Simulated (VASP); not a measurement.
# BeSe (F-43m) in VASP: further runs, part 2 of 2

VASP 6.6.1.

## (3) Relaxation of cell and atoms, PBEsol

This run uses another cell than the first one, of 16.92 Å³/atom, 1.039 times its volume.

Contents of INCAR:

```
PREC     = Accurate       # precision mode
ENCUT    = 600            # plane-wave cutoff, eV
EDIFF    = 1E-7           # SCF threshold, eV
ISMEAR   = 0              # smearing method
SIGMA    = 0.03           # smearing width, eV
LREAL    = False          # projectors in reciprocal space
LASPH    = True           # aspherical terms in the spheres
NELM     = 80             # most SCF steps
ALGO     = Normal         # electronic algorithm
ISIF     = 3              # what is computed and relaxed
LWAVE    = False          # write WAVECAR
LCHARG   = False          # write CHGCAR
GGA      = PS             # functional
IBRION   = 2              # ionic algorithm
NSW      = 90             # ionic steps
EDIFFG   = -0.005         # ionic threshold
```

Contents of KPOINTS:

```
regular mesh
0
Gamma
  10 10 10
```

Contents of POSCAR:

```
BeSe                                    
1.0
   -0.0000000000      2.5674337309      2.5674337309
    2.5674337309     -0.0000000000      2.5674337309
    2.5674337309      2.5674337309      0.0000000000
  Be              Se            
     1     1
Direct
     0.0000000000000000    0.0000000000000000    0.0000000000000000
     0.2500000000000000    0.2500000000000000    0.2500000000000000
```

Potentials or basis: VASP PAW PBE potentials, release 64 (Be, Se).

Run with:

```console
$ cat potpaw_PBE.64/Be/POTCAR potpaw_PBE.64/Se/POTCAR > POTCAR
$ mpirun -np 1 vasp_std > vasp.out
```

OUTCAR:

```text
PREC = Accurate
   ENCUT = 600
   EDIFF = 1E-7
   ISMEAR = 0
   LREAL = False
   LASPH = True
   NELM = 80
   ISIF = 3
   GGA = PS
   IBRION = 2
   NSW = 90
   EDIFFG = -0.005

 ion  position               nearest neighbor table
   1  0.000  0.000  0.000-   2 2.22   2 2.22   2 2.22   2 2.22
   2  0.250  0.250  0.250-   1 2.22   1 2.22   1 2.22   1 2.22

  LATTYP: Found a face centered cubic cell.
 ALAT       =     5.1348674618

  Lattice vectors:

 A1 = (   0.0000000000,   2.5674337309,   2.5674337309)
 A2 = (   2.5674337309,   0.0000000000,   2.5674337309)
 A3 = (   2.5674337309,   2.5674337309,   0.0000000000)

Analysis of symmetry for initial positions (statically):
=====================================================================
 Subroutine PRICEL returns:
 Original cell was already a primitive cell.

 Routine SETGRP: Setting up the symmetry group for a
 face centered cubic supercell.

 Subroutine GETGRP returns: Found 24 space group operations
 (whereof 24 operations were pure point group operations)
 out of a pool of 48 trial point group operations.

The static configuration has the point symmetry T_d .

Analysis of symmetry for dynamics (positions and initial velocities):
=====================================================================
 Subroutine PRICEL returns:
 Original cell was already a primitive cell.

 Routine SETGRP: Setting up the symmetry group for a
 face centered cubic supercell.

 Subroutine GETGRP returns: Found 24 space group operations
 (whereof 24 operations were pure point group operations)
 out of a pool of 48 trial point group operations.

The dynamic configuration has the point symmetry T_d .

 Subroutine INISYM returns: Found 24 space group operations
 (whereof 24 operations are pure point group operations),
 and found     1 'primitive' translations

----------------------------------------------------------------------------------------

                                     Primitive cell

  volume of cell :      33.8476

  direct lattice vectors                    reciprocal lattice vectors
     0.000000000  2.567433731  2.567433731    -0.194746993  0.194746993  0.194746993
     2.567433731  0.000000000  2.567433731     0.194746993 -0.194746993  0.194746993
     2.567433731  2.567433731  0.000000000     0.194746993  0.194746993 -0.194746993

  length of vectors
     3.630899603  3.630899603  3.630899603     0.337311687  0.337311687  0.337311687

  position of ions in fractional coordinates (direct lattice)
     0.000000000  0.000000000  0.000000000
     0.250000000  0.250000000  0.250000000

  ion indices of the primitive-cell ions
   primitive index   ion index
                 1           1
                 2           2

----------------------------------------------------------------------------------------

 KPOINTS: regular mesh

Automatic generation of k-mesh.
 Grid dimensions read from file:
 generate k-points for:   10   10   10

 Generating k-lattice:

  Cartesian coordinates                     Fractional coordinates (reciprocal lattice)
    -0.019474699  0.019474699  0.019474699     0.100000000  0.000000000  0.000000000
     0.019474699 -0.019474699  0.019474699     0.000000000  0.100000000  0.000000000
     0.019474699  0.019474699 -0.019474699     0.000000000  0.000000000  0.100000000

  Length of vectors
     0.033731169  0.033731169  0.033731169

  Shift w.r.t. Gamma in fractional coordinates (k-lattice)
     0.000000000  0.000000000  0.000000000

 Subroutine IBZKPT returns following result:
 ===========================================

 Found     47 irreducible k-points:

 Following reciprocal coordinates:
            Coordinates               Weight
  0.000000  0.000000  0.000000      1.000000
  0.100000  0.000000  0.000000      8.000000
  0.200000  0.000000  0.000000      8.000000
  0.300000  0.000000  0.000000      8.000000
  0.400000  0.000000  0.000000      8.000000
  0.500000  0.000000  0.000000      4.000000
[... 16 lines left out ...]
  0.300000  0.300000  0.000000      6.000000
  0.400000  0.300000  0.000000     24.000000
 [... further k-points ...]
   k-points           NKPTS =     47   k-points in BZ     NKDIM =     47   number of bands    NBANDS=      8
   number of dos      NEDOS =    301   number of ions     NIONS =      2
   total plane-waves  NPLWV =  27000
   dimension x,y,z NGX =    30 NGY =   30 NGZ =   30
   dimension x,y,z NGXF=    60 NGYF=   60 NGZF=   60
   ions per type =               1   1
   NGX,Y,Z   is equivalent  to a cutoff of  13.74, 13.74, 13.74 a.u.
   NGXF,Y,Z  is equivalent  to a cutoff of  27.47, 27.47, 27.47 a.u.
 SYSTEM =  unknown system
   PREC   = accura    normal or accurate (medium, high low for compatibility)
   ISTART =      0    job   : 0-new  1-cont  2-samecut
   ICHARG =      2    charge: 1-file 2-atom 10-const
   ISPIN  =      1    spin polarized calculation?
   LNONCOLLINEAR =      F non collinear calculations
   LSORBIT =      F    spin-orbit coupling
   LASPH  =      T    aspherical Exc in radial PAW
   ENCUT  =  600.0 eV  44.10 Ry    6.64 a.u.   7.25  7.25  7.25*2*pi/ulx,y,z
   NELM   =     80;   NELMIN=  2; NELMDL= -5     # of ELM steps
   EDIFF  = 0.1E-06   stopping-criterion for ELM
   LREAL  =      F    real-space projection
   EDIFFG = -.5E-02   stopping-criterion for IOM
   NSW    =     90    number of steps for IOM
   IBRION =      2    ionic relax: 0-MD 1-quasi-New 2-CG
   NFREE  =      1    steps in history (QN), initial steepest desc. (CG)
   ISIF   =      3    stress and relaxation
   ISYM   =      2    0-nonsym 1-usesym 2-fastsym
   POTIM  = 0.5000    time-step for ionic-motion
   TEBEG  =    0.0;   TEEND  =   0.0 temperature during run
   PSTRESS=    0.0 pullay stress
   NELECT =       8.0000    total number of electrons
   NUPDOWN=      -1.0000    fix difference up-down
   EMIN   =  10.00;   EMAX   =-10.00  energy-range for DOS
   EFERMI =   0.00;   METHOD = LEGACY
   ISMEAR =     0;   SIGMA  =   0.03  broadening in eV -4-tet -1-fermi 0-gaus
   EFERMI_NEDOS =   21; number of points for ismear=-14 and -15
   IALGO  =     38    algorithm
   IMIX   =      4    mixing-type and parameters
     AMIX     =   0.40;   BMIX     =  1.00
     AMIX_MAG =   1.60;   BMIX_MAG =  1.00
  volume/ion in A,a.u.               =      16.92       114.21
  Fermi-wavevector in a.u.,A,eV,Ry     =   1.012190  1.912763 13.939571  1.024530
  Thomas-Fermi vector in A             =   2.145285
   LORBIT       =      0    0 simple, 1 ext, 2 COOP (PROOUT), +10 PAW based schemes
   GGA     = PS    functional components
   LHFCALC =     F    Hartree Fock is set to
   AEXX    =    0.0000 exact exchange contribution
   IVDW    =     0    specifies the selected vdW correction
   LEPSILON=     F    determine dielectric tensor
   LRPA    =     F    only Hartree local field effects (RPA)
 conjugate gradient relaxation of ions
 non-spin polarized calculation
 Gauss-broadening in eV      SIGMA  =   0.03
  energy-cutoff  :      600.00
  volume of cell :       33.85
 maximum number of plane-waves:      1158
 NGX is ok and might be reduce to    30
   NGX = 15   NGY = 15   NGZ = 15

 number of electron       8.0000000 magnetization

 Free energy of the ion-electron system (eV)
  ---------------------------------------------------
  ext. energy  EPLUGINS =         0.00000000
  ---------------------------------------------------
  free energy    TOTEN  =        -9.45003358 eV

  energy without entropy =       -9.45003358  energy(sigma->0) =       -9.45003358

 E-fermi :   3.4936     XC(G=0):  -9.6094

 val. band max:        3.3344681320   @ k =   0.0000   0.0000   0.0000
 cond. band min:       5.7936707637   @ k =   0.5000   0.5000   0.0000
 fundamental gap:      2.4592026317
 Fermi energy:         3.4936234031

 k-point     1 :       0.0000    0.0000    0.0000
  band No.  band energies     occupation
      1     -10.5308      2.00000
      2       3.3345      2.00000
      3       3.3345      2.00000
      4       3.3345      2.00000
      5       7.5974      0.00000
      6       8.3099      0.00000
      7       8.3099      0.00000
      8       8.3099      0.00000
[... 243 lines left out ...]
 k-point    24 :       0.4000    0.3000    0.0000
  band No.  band energies     occupation
      1      -9.1571      2.00000
      2      -1.0051      2.00000
      3       0.8154      2.00000
      4       1.0876      2.00000
      5       6.6660      0.00000
      6       8.3890      0.00000
      7      12.5677      0.00000
      8      12.8150      0.00000

 [... further k-points ...]

------------------------ aborting loop because EDIFF is reached ----------------------------------------

  FORCE on cell =-STRESS in cart. coord.  units (eV):
  Direction    XX          YY          ZZ          XY          YZ          ZX
  --------------------------------------------------------------------------------------
  -------------------------------------------------------------------------------------
  Total        0.0038108      0.0038108      0.0038108     -0.0000000     -0.0000000     -0.0000000
  in kB        0.1803825      0.1803825      0.1803825     -0.0000000     -0.0000000     -0.0000000
  external PRESSURE =       0.1803825 kB  Pullay stress =       0.0000000 kB

 VOLUME and BASIS-vectors are now :
 -----------------------------------------------------------------------------
  energy-cutoff  :      600.00
  volume of cell :       33.85
      direct lattice vectors                 reciprocal lattice vectors
     0.000000000  2.567433731  2.567433731    -0.194746993  0.194746993  0.194746993
     2.567433731  0.000000000  2.567433731     0.194746993 -0.194746993  0.194746993
     2.567433731  2.567433731  0.000000000     0.194746993  0.194746993 -0.194746993

 POSITION                                       TOTAL-FORCE (eV/Angst)
 -----------------------------------------------------------------------------------
      0.00000      0.00000      0.00000         0.000000      0.000000      0.000000
      1.28372      1.28372      1.28372        -0.000000     -0.000000     -0.000000
 -----------------------------------------------------------------------------------
    total drift:                                0.000000      0.000000      0.000000

  FREE ENERGIE OF THE ION-ELECTRON SYSTEM (eV)
  ---------------------------------------------------
  free  energy   TOTEN  =        -9.4500335802 eV

  energy  without entropy=       -9.4500335802  energy(sigma->0) =       -9.45003358

 reached required accuracy - stopping structural energy minimisation
```

Wall time 9.6 s (1 thread of Intel Xeon Platinum 8488C (Sapphire Rapids), shared host); peak memory 0.17 GiB.

Results:

```
Free energy             : -9.4500 eV
Pressure after relaxing : 0.0 GPa
Band gap on the k mesh  : 2.46 eV, indirect (least direct gap 4.26 eV)
```

Final structure:
```cif
data_structure
_symmetry_space_group_name_H-M 'P 1'
_symmetry_Int_Tables_number 1
_cell_length_a 3.6309
_cell_length_b 3.6309
_cell_length_c 3.6309
_cell_angle_alpha 60.000
_cell_angle_beta 60.000
_cell_angle_gamma 60.000
_cell_volume 33.85
loop_
_atom_site_label
_atom_site_type_symbol
_atom_site_fract_x
_atom_site_fract_y
_atom_site_fract_z
_atom_site_occupancy
Be1 Be 0.00000 0.00000 0.00000 1
Se1 Se 0.25000 0.25000 0.25000 1
```

Levels at points of the mesh, in eV from the valence-band top:
| k point | band 2 | band 3 | band 4 | band 5 | band 6 | band 7 |
| --- | --- | --- | --- | --- | --- | --- |
| (0.00, 0.00, 0.00) | 0.00 | 0.00 | 0.00 | 4.26 | 4.98 | 4.98 |
| (0.50, 0.00, 0.00) | -5.79 | -1.09 | -1.09 | 4.28 | 5.91 | 5.91 |
| (0.50, 0.50, 0.00) | -5.14 | -2.70 | -2.70 | 2.46 | 4.12 | 11.73 |

Caveat: the relaxation stopped at its first step, so nothing moved; the PAW data sets were made with another functional, which shifts forces and pressure a little. A k mesh can miss the band edges.
